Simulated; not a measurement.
Theory: DFT PBE, scalar-relativistic, plane waves, PAW. All cells share a 420 eV cutoff and Γ-centred k meshes spaced at most about 0.3 Å⁻¹ (2π included). No spin polarisation.

Temperature and zero-point effects are left out.

Two relaxed structures of CdF2:

1.

Space group Fm-3m (No. 225). a = 5.481 Å, b = 5.481 Å, c = 5.481 Å, α = 90.00°, β = 90.00°, γ = 90.00°
| atom | site | symmetry | x | y | z |
| --- | --- | --- | --- | --- | --- |
| Cd | 4a | m-3m | 0.0000 | 0.0000 | 0.0000 |
| F | 8c | -43m | 0.2500 | 0.2500 | 0.7500 |

2.

Space group R-3m:H (No. 166). a = 3.586 Å, b = 3.586 Å, c = 25.290 Å, α = 90.00°, β = 90.00°, γ = 120.00°
| atom | site | symmetry | x | y | z |
| --- | --- | --- | --- | --- | --- |
| Cd | 3a | -3m | 0.0000 | 0.0000 | 0.0000 |
| Cd | 3b | -3m | 0.6667 | 0.3333 | 0.8333 |
| F | 6c | 3m | 0.3333 | 0.6667 | 0.7949 |
| F | 6c | 3m | 0.3333 | 0.6667 | 0.9619 |

Problem. Which is lower in energy, and by how much?

Solution. Cell 1 is lower, by 60 meV/atom. Cell 1 has the fluorite type, space group Fm-3m (No. 225), 13.7 Å³/atom and a gap of 2.92 eV on its mesh; cell 2 has space group R-3m (No. 166), 15.6 Å³/atom and a gap of 3.07 eV. Counting F atoms around Cd (those within 1.25 times the shortest such distance or 1.15 times the sum of covalent radii; the shortest distance is added where it is long for a bond), cell 1 has Cd 8 from 2.4 Å and cell 2 has Cd 6. In cell 1, Cd has 8 F at 2.37 Å; F has 4 Cd at 2.37 Å and 6 F at 2.74 Å. In cell 2, Cd on its first site is surrounded by 6 F at 2.28 Å; Cd on its second site is surrounded by 6 F at 2.29 Å; F on its first site is surrounded by 3 Cd at 2.29 Å; 1 more site not described. Origin: cell 1, reached from a cell as deposited in COD, among other starts; cell 2, invented. Checks on cell 1: no imaginary mode on a 2×2×2 q mesh.

No dispersion correction is applied, so the spacing and binding between layers, chains or molecules are poorly described (R-3m), and this can change margins and order among such cells. Kohn–Sham gaps at this level usually fall short of measured ones. Cells relaxed within their symmetry can be saddle points.
